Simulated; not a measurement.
**Relaxing potassium (simple cubic)**

The calculation used DFT, LDA (PW92), plane waves (420 eV) with PAW, scalar-relativistic. The PAW files were generated under PBE, with cores re-solved for the functional.

k-point mesh 8×8×8, Fermi-Dirac smearing 0.1 eV, no spin polarisation. Cell and atoms relax.

Starting structure:

```
K
1.0
     4.25485    0.00000    0.00000
     0.00000    4.25485    0.00000
     0.00000    0.00000    4.25485
K
1
Cartesian
  0.0000 0.0000 0.0000
```

Problem. What cell does the relaxation end in?

Solution. Pm-3m with a = 4.103 Å; 69.06 Å³ per atom against 77.03 at the start (-10.3 %).

Problem. How much energy does the relaxation gain?

Solution. 8.7 meV per atom.

Path of the relaxation (the plane waves are chosen anew near the end, which can shift the energy a little):

```
step  E − E(final) (meV/atom)  V (Å³/atom)  P (GPa)  max force (eV/Å)
   0                     8.70       77.029    -0.31             0.000
   1                     7.09       76.173    -0.29             0.000
   2                     0.17       67.648     0.06             0.000
   3                    -0.05       69.062    -0.01             0.000
   4                     0.00       69.062    -0.01             0.000
```

Time and hardware: the run behind this took 2.6 s of wall time on 2 threads (processor not recorded). The program was a development build.
